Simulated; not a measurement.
# SnS (CsCl type): the cost of one run

Method: DFT PBE, with the methods named in each step.

## Step 1: Starting point

It takes space group Pm-3m (No. 221, cubic). Conventional cell: a = 2.916 Å, b = 2.916 Å, c = 2.916 Å, α = 90.00°, β = 90.00°, γ = 90.00°. Sn (site symmetry m-3m) is surrounded by 8 S at 2.53 Å. S (site symmetry m-3m) is surrounded by 8 Sn at 2.53 Å.

As a file:

```
Sn S
1.0
     2.91650    0.00000    0.00000
     0.00000    2.91650    0.00000
     0.00000    0.00000    2.91650
Sn S
1 1
Cartesian
  0.0000 0.0000 0.0000
  1.4582 1.4582 1.4582
```

Whether this phase is the stable one at these pressures isn't tested.

Atoms are numbered in the order of the input: Sn1, S2.

## Step 2: Cell relaxed at zero pressure, PAW

input.yaml reads:

```yaml
crystal:
  lattice:
    - [2.9164992129, 0.0, 0.0]
    - [0.0, 2.9164992129, 0.0]
    - [0.0, 0.0, 2.9164992129]
  atoms:
    - { symbol: Sn, position: [0.0, 0.0, 0.0] }
    - { symbol: S, position: [0.5, 0.5, 0.5] }
kpoints:
  mp_grid: { grid: [14, 14, 14] }
scf:
  occupations: { method: fermi_dirac, width: 0.05 }
hamiltonian:
  xc: pbe
  pseudopotentials: { kind: paw }
output:
  forces: true
  stress: true
relax:
  f_tol: 0.005
  max_steps: 40
  cell: {}
```

Command:

```bash
dft run input.yaml --threads 1 --pin off --max-ram 2048MiB --backend cpu --events-out ev --progress --plain --runs-dir out
```

**Question.** How long does this run take on 1 thread of Intel Xeon 6975P-C (Granite Rapids), shared host, and how much memory does it need?

About 16 s, with a peak of 0.42 GiB.
